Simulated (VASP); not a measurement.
**TiAs: relaxation of cell and atoms with PBE**

TiAs:

```
Ti As
1.0
     2.98713    0.00000    0.00000
     0.00000    2.98713    0.00000
     0.00000    0.00000    2.98713
Ti As
1 1
Direct
  0.00000 0.00000 0.00000
  0.50000 0.50000 0.50000
```

The cell comes from a database or a generator and needn't be the stable form of this composition.

The cell isn't the ideal one: cell and atoms relaxed from a first guess.

```
Program                : VASP 6.6.1
Task                   : relaxation of cell and atoms
Functional             : PBE
Potentials or basis    : VASP PAW PBE potentials, release 64 (Ti_sv, As)
Cutoff                 : 600 eV
k mesh                 : 12 × 12 × 12
Occupations            : fermi-dirac, width 0.03 eV
Spin                   : no spin polarisation
Dipole correction      : no
Further INCAR settings : ALGO = Normal; EDIFF = 1e-06; IBRION = 2; EDIFFG = -0.005; NSW = 100; ISIF = 3
```

The relaxed volume is 16.34 Å³/atom, the relaxed cell is a = 3.197 Å, b = 3.197 Å, c = 3.197 Å, α = 90.00°, β = 90.00°, γ = 90.00° and the space group after relaxing (to 0.05 Å) is Pm-3m (No. 221). The energy gained by relaxing is 296.8 meV/atom, the ionic steps are 20 and the pressure after relaxing is 0.0 GPa. The band gap on the k mesh is none (metal or under the smearing width).

Step by step:
```tsv
step	energy change (eV)	largest force (eV/Å)	pressure (GPa)	volume (Å³)
1	0.0000	0.0000	37.57	26.65
2	-0.0982	0.0000	-16.53	40.62
3	-0.5930	0.0000	-0.80	32.90
4	-0.5935	0.0000	-0.18	32.73
5	-0.5935	0.0000	0.30	32.60
6	-0.5935	0.0000	0.28	32.60
7	-0.5935	0.0000	0.33	32.60
8	-0.5935	0.0000	0.29	32.60
9	-0.5935	0.0000	0.29	32.60
10	-0.5935	0.0000	0.28	32.60
11	-0.5935	0.0000	0.28	32.60
12	-0.5935	0.0000	0.28	32.60
13	-0.5935	0.0000	0.27	32.60
14	-0.5935	0.0000	0.25	32.61
15	-0.5935	0.0000	0.30	32.61
16	-0.5935	0.0000	0.26	32.62
17	-0.5935	0.0000	0.22	32.63
18	-0.5936	0.0000	0.11	32.65
19	-0.5936	0.0000	-0.06	32.71
20	-0.5936	0.0000	-0.04	32.69
```

Final structure:
```cif
data_structure
_symmetry_space_group_name_H-M 'P 1'
_symmetry_Int_Tables_number 1
_cell_length_a 3.1974
_cell_length_b 3.1974
_cell_length_c 3.1974
_cell_angle_alpha 90.000
_cell_angle_beta 90.000
_cell_angle_gamma 90.000
_cell_volume 32.69
loop_
_atom_site_label
_atom_site_type_symbol
_atom_site_fract_x
_atom_site_fract_y
_atom_site_fract_z
_atom_site_occupancy
Ti1 Ti 0.00000 0.00000 0.00000 1
As1 As 0.50000 0.50000 0.50000 1
```

Levels at points of the mesh, in eV from the Fermi level:
| k point | band 6 | band 7 | band 8 | band 9 | band 10 | band 11 |
| --- | --- | --- | --- | --- | --- | --- |
| (0.00, 0.00, 0.00) | -1.24 | -1.24 | 0.77 | 0.77 | 0.77 | 1.84 |
| (0.50, 0.00, 0.00) | -6.62 | -0.96 | -0.96 | -0.48 | 1.99 | 2.70 |
| (0.50, 0.50, 0.00) | -4.30 | -4.30 | -1.26 | 0.82 | 0.82 | 2.14 |
| (0.50, 0.50, 0.50) | -4.74 | -4.74 | -4.74 | 2.77 | 2.77 | 3.19 |

Wall time 94 s on 1 thread of Intel(R) Xeon(R) Platinum 8488C (Sapphire Rapids) (shared host), peak memory 0.17 GiB.

Caveat: the volume moved by over 15 % at a fixed basis, so the end points are rough.
